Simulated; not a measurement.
**Relaxing sodium (dhcp)**

Level of theory: DFT, revPBE, plane waves (420 eV) with PAW, scalar-relativistic. The PAW files were generated under PBE, with cores re-solved for the functional.

k-point mesh 10×10×3, Fermi-Dirac smearing 0.1 eV, no spin polarisation. Cell and atoms relax.

Starting structure:

```
Na
1.0
     3.76404    0.00000    0.00000
    -1.88202    3.25976    0.00000
     0.00000    0.00000   12.29336
Na
4
Direct
  0.00000 0.00000 0.00000
  0.00000 0.00000 0.50000
  0.33333 0.66667 0.25000
  0.66667 0.33333 0.75000
```

Problem. What cell does the relaxation end in?

Solution. P6_3/mmc with a = 3.825 Å, c = 12.437 Å (c/a = 3.251); 39.40 Å³ per atom against 37.71 at the start (4.5 %).

Problem. How much energy does the relaxation gain?

Solution. 1.8 meV per atom.

Path of the relaxation (the plane waves are chosen anew near the end, which can shift the energy a little):

| step | E − E(final) (meV/atom) | V (Å³/atom) | P (GPa) | max force (eV/Å) |
| --- | --- | --- | --- | --- |
| 0 | 1.85 | 37.709 | 0.34 | 0.000 |
| 1 | 1.14 | 38.080 | 0.26 | 0.000 |
| 2 | 0.01 | 39.405 | 0.01 | 0.000 |
| 3 | 0.00 | 39.405 | 0.01 | 0.000 |

The revPBE relaxation behind this (4 atoms in its input) took 8.6 s (wall time) on 2 threads of Arm Neoverse V1. The host was shared, so the time is rough. The program was a development build.
